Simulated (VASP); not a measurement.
## CoSi2: relaxation of the atoms with LDA

Slab: CoSi2, a slab with vacuum.

```xyz
12
Lattice="3.8403 0.0000 0.0000 -1.9201 3.3258 0.0000 0.0000 0.0000 23.8080" Properties=species:S:1:pos:R:3 pbc="T T T"
Si    1.9201    1.1086    6.5000
Si    0.0000    2.2172    8.0440
Si    0.0000    0.0000    9.5880
Si    1.9201    1.1086   11.1320
Si    0.0000    2.2172   12.6760
Si    0.0000    0.0000   14.2200
Si    1.9201    1.1086   15.7640
Si    0.0000    2.2172   17.3080
Co    0.0000    0.0000    7.2720
Co    0.0000    2.2172   10.3600
Co    1.9201    1.1086   13.4480
Co    0.0000    0.0000   16.5360
```

The cell was built by a generator and needn't be a form met in nature.

```json
{
 "Program": "VASP 6.6.1",
 "Task": "relaxation of the atoms",
 "Functional": "LDA",
 "Potentials or basis": "VASP PAW LDA potentials, release 64 (Si, Co)",
 "Cutoff": "520 eV",
 "k mesh": "13 × 13 × 1",
 "Occupations": "methfessel-paxton, width 0.1 eV",
 "Spin": "no spin polarisation",
 "Further INCAR settings": "ALGO = Normal; EDIFF = 1e-07; IBRION = 2; EDIFFG = -0.01; NSW = 60"
}
```

The energy gained by relaxing is 40.1 meV/atom and the ionic steps are 14. The largest force after relaxing is 0.006 eV/Å and the band gap on the k mesh is none (metal or under the smearing width).

Forces in eV/Å, atoms in the order of the input:
```
Si   0.000  0.000  0.004
Si   0.000  0.000 -0.002
Si   0.000  0.000  0.000
Si   0.000  0.000  0.002
Si   0.000  0.000 -0.002
Si   0.000  0.000  0.000
Si   0.000  0.000  0.002
Si   0.000  0.000 -0.004
Co   0.000  0.000  0.006
Co   0.000  0.000  0.000
Co   0.000  0.000  0.000
Co   0.000  0.000 -0.006
```

The path:
| step | energy change (eV) | largest force (eV/Å) | pressure (GPa) |
| --- | --- | --- | --- |
| 1 | 0.0000 | 1.1375 | -7.25 |
| 2 | -0.1227 | 0.8718 | -6.92 |
| 3 | -0.2490 | 0.8662 | -5.78 |
| 4 | -0.2544 | 0.7405 | -6.02 |
| 5 | -0.3292 | 0.3346 | -5.37 |
| 6 | -0.3478 | 0.3892 | -4.81 |
| 7 | -0.4097 | 0.3196 | -4.41 |
| 8 | -0.4720 | 0.2562 | -3.38 |
| 9 | -0.4717 | 0.3617 | -3.08 |
| 10 | -0.4799 | 0.0678 | -3.24 |
| 11 | -0.4811 | 0.0235 | -3.18 |
| 12 | -0.4811 | 0.0153 | -3.19 |
| 13 | -0.4812 | 0.0177 | -3.19 |
| 14 | -0.4812 | 0.0060 | -3.20 |

Final structure:
```
Si Co
1.0
     3.84030    0.00000    0.00000
    -1.92015    3.32579    0.00000
     0.00000    0.00000   23.80800
Si Co
8 4
Cartesian
  1.9201 1.1086 6.8812
  0.0000 2.2172 8.1423
  0.0000 0.0000 9.7207
  1.9201 1.1086 11.0867
  0.0000 2.2172 12.7213
  0.0000 0.0000 14.0873
  1.9201 1.1086 15.6657
  0.0000 2.2172 16.9268
  0.0000 0.0000 7.4717
  0.0000 2.2172 10.4357
  1.9201 1.1086 13.3723
  0.0000 0.0000 16.3363
```

Levels at points of the mesh, in eV from the Fermi level:
```tsv
k point	band 33	band 34	band 35	band 36	band 37	band 38
(0.00, 0.00, 0.00)	1.32	1.80	1.80	1.86	1.96	2.08
```

Wall time 27 min on 2 MPI ranks on AMD EPYC 9R45 96-Core Processor (Zen 5), on a shared host, peak memory 0.43 GiB a rank.

Spin polarisation is off, so any magnetic state and its effect on volume and gap are missing.
